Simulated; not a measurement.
## Ordered cells of B(As,Sb) on the zincblende lattice

Small ordered supercells, each relaxed with r2SCAN in a plane-wave code; x is the share of Sb. They stand for particular orderings, not for the random alloy. Simulated, non-magnetic, generated structures, which need not be known phases.

- B4SbAs3 (Amm2, 8 atoms): the symmetry is Amm2 (No. 38, orthorhombic); conventional cell a = 3.470 Å, b = 6.941 Å, c = 9.821 Å, 14.78 Å³ an atom. As has 4 B at 2.09–2.13 Å; As has 4 B at 2.05–2.15 Å; Sb has 4 B at 2.18–2.21 Å; B has 4 As at 2.13–2.15 Å; B has 3 As at 2.09–2.10 Å and 1 Sb at 2.21 Å; B has 2 As at 2.05 Å and 2 Sb at 2.18 Å.
- B4SbAs3 (P-43m, 8 atoms): it is cubic, P-43m (No. 215); a = 4.905 Å in the conventional setting, 14.76 Å³ an atom. Around As lie 4 B at 2.10 Å; around B lie 3 As at 2.10 Å and 1 Sb at 2.20 Å; around Sb lie 4 B at 2.20 Å.
- B3SbAs2 (P3m1, 6 atoms): it is trigonal, P3m1 (No. 156); conventional cell a = 3.499 Å, c = 8.579 Å, 15.16 Å³ an atom. As has 4 B at 2.05–2.13 Å; As has 4 B at 2.07–2.13 Å; Sb has 4 B at 2.18–2.28 Å; B has 4 As at 2.07–2.13 Å; B has 3 As at 2.13 Å and 1 Sb at 2.28 Å; B has 1 As at 2.05 Å and 3 Sb at 2.18 Å.
- B2SbAs (P-4m2, 4 atoms): it is tetragonal, P-4m2 (No. 115); a = 3.547 Å, c = 5.034 Å in the conventional setting, 15.83 Å³ an atom. As is surrounded by 4 B at 2.12 Å; B is surrounded by 2 As at 2.12 Å and 2 Sb at 2.23 Å; Sb is surrounded by 4 B at 2.23 Å.
- B3Sb2As (P3m1, 6 atoms): it is trigonal, P3m1 (No. 156); conventional cell a = 3.610 Å, c = 8.844 Å, 16.64 Å³ an atom. As has 4 B at 2.06–2.19 Å; Sb has 4 B at 2.23–2.28 Å; Sb has 4 B at 2.23–2.26 Å; B has 3 As at 2.19 Å and 1 Sb at 2.28 Å; B has 4 Sb at 2.23–2.26 Å; B has 1 As at 2.06 Å and 3 Sb at 2.23 Å.
- B4Sb3As (Amm2, 8 atoms): the symmetry is Amm2 (No. 38, orthorhombic); a = 3.635 Å, b = 7.267 Å, c = 10.281 Å in the conventional setting, 16.98 Å³ an atom. As has 4 B at 2.12–2.18 Å; Sb has 4 B at 2.22–2.30 Å; Sb has 4 B at 2.22–2.27 Å; B has 2 As at 2.18 Å and 2 Sb at 2.30 Å; B has 1 As at 2.12 Å and 3 Sb at 2.26–2.27 Å; B has 4 Sb at 2.22 Å.
- B4Sb3As (P-43m, 8 atoms): space group P-43m (No. 215), cubic; conventional cell a = 5.136 Å, 16.94 Å³ an atom. As is surrounded by 4 B at 2.13 Å; B is surrounded by 1 As at 2.13 Å and 3 Sb at 2.26 Å; Sb is surrounded by 4 B at 2.26 Å.

d is direct, i indirect.
```tsv
cell	x	volume (Å³/atom)	gap, PBE (eV)	gap, r2SCAN (eV)	gap, HSE06 (eV)
B4SbAs3 (Amm2, 8 atoms)	0.250	14.78	0.85 i (Γ → Γ–Y (0.40))	1.00 i (Γ → Γ–Y (0.40))	1.47 i (Γ → Γ–Y (0.40))
B4SbAs3 (P-43m, 8 atoms)	0.250	14.76	1.01 i (Γ → Γ–X (0.40))	1.16 i (Γ → Γ–X (0.40))	1.60 i (Γ → Γ–X (0.40))
B3SbAs2 (P3m1, 6 atoms)	0.333	15.16	–	0.86 i (Γ → (0, 0.398, 0.208))	1.29 i (Γ → (0, 0.398, 0.208))
B2SbAs (P-4m2, 4 atoms)	0.500	15.83	0.82 i (Γ → Γ–Z (0.40))	0.95 i (Γ → Γ–Z (0.38))	1.39 i (Γ → Γ–Z (0.38))
B3Sb2As (P3m1, 6 atoms)	0.667	16.64	–	0.84 i (Γ → (0, 0.406, 0.195))	1.25 i (Γ → (0, 0.406, 0.195))
B4Sb3As (Amm2, 8 atoms)	0.750	16.98	0.71 i (Γ → Γ–Y (0.30))	0.83 i (Γ → Γ–Y (0.31))	1.26 i (Γ → Γ–Y (0.31))
B4Sb3As (P-43m, 8 atoms)	0.750	16.94	0.81 i (Γ → Γ–X (0.33))	0.93 i (Γ → Γ–X (0.32))	1.33 i (Γ → Γ–X (0.32))
```

Spin-orbit coupling is left out, which matters wherever the heavy atoms make up the band edges.

Where an edge lies off the special points, it is a point of the mesh or the k point where a search put PBE's edge or least direct gap, reused for the other functionals, whose own edges may lie a little apart.

The meshes of the hybrids are coarse, so their gaps aren't converged to the digits shown.

Wall time of the runs with 4 to 8 atoms in the input: PBE band structure (7 runs), 2.1 to 15 s each; r2SCAN single point (7 runs), 2.4 to 17 s each; PBE relaxation (7 runs), 3.8 to 51 s each; r2SCAN relaxation (7 runs), 4.4 to 47 s each; HSE06 single point (7 runs), 29 s to 4.3 min each. They ran on 2 to 4 threads of various AMD EPYC and Arm Neoverse processors (where recorded). Launch command of the longest: `dft run input.yaml --threads 4 --pin off --max-ram 6451MiB --backend cpu --events-out ev --progress --plain --runs-dir out`. This isn't a like-for-like benchmark. Some hosts were shared with other jobs. The program was a development build.
